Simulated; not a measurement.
**Relaxing palladium (hcp)**

Theory: DFT, BLYP, plane waves (420 eV) with PAW, scalar-relativistic. The PAW files were generated under PBE, with cores re-solved for the functional.

k-point mesh 13×13×7, Fermi-Dirac smearing 0.05 eV, starting moments 0.50 ×2 μB. Cell and atoms relax.

Starting structure:

```yaml
crystal:
  lattice:
    - [2.7505001182, 0.0, 0.0]
    - [-1.3752500591, 2.3820029755, 0.0]
    - [0.0, 0.0, 4.4915666931]
  atoms:
    - { symbol: Pd, position: [0.3333333333, 0.6666666667, 0.25], spin: 0.5 }
    - { symbol: Pd, position: [0.6666666667, 0.3333333333, 0.75], spin: 0.5 }
hamiltonian:
  xc: blyp
  pseudopotentials:
    kind: paw
    paw:
      Pd: "pseudopotentials/Pd.paw"
basis:
  ecutwfc: 420
  fft_grid_basis: typed
kpoints:
  mp_grid: { grid: [13, 13, 7], shift: [0, 0, 0] }
magnetization:
  spin_polarized: true
scf:
  occupations: { method: fermi_dirac, width: 0.05 }
relax:
  max_steps: 60
  f_tol: 0.01
  cell: {}
```

The pressure at the start is 19.8 GPa. By how much does the volume change?

From 14.71 to 16.42 Å³ per atom, 11.6 %. The final cell has a = 2.822 Å, c = 4.764 Å (c/a = 1.688).

How much energy does the relaxation gain?

97.3 meV per atom.

Path of the relaxation (the plane waves are chosen anew near the end, which can shift the energy a little):

```tsv
step	E − E(final) (meV/atom)	V (Å³/atom)	P (GPa)	max force (eV/Å)
0	97.31	14.714	19.81	0.000
1	3.09	16.609	-1.51	0.000
2	1.51	16.462	-0.37	0.000
3	0.83	16.375	0.33	0.000
4	0.72	16.418	-0.02	0.000
5	0.01	16.418	0.05	0.000
6	0.00	16.425	0.00	0.000
7	0.00	16.425	0.00	0.000
```

Which magnetic state does it end in?

non-magnetic.

Timing: the BLYP relaxation behind this (2 atoms in its input) took 32 s (wall time) on 2 threads of Arm Neoverse V1. The host was shared with other jobs. The program was a development build.
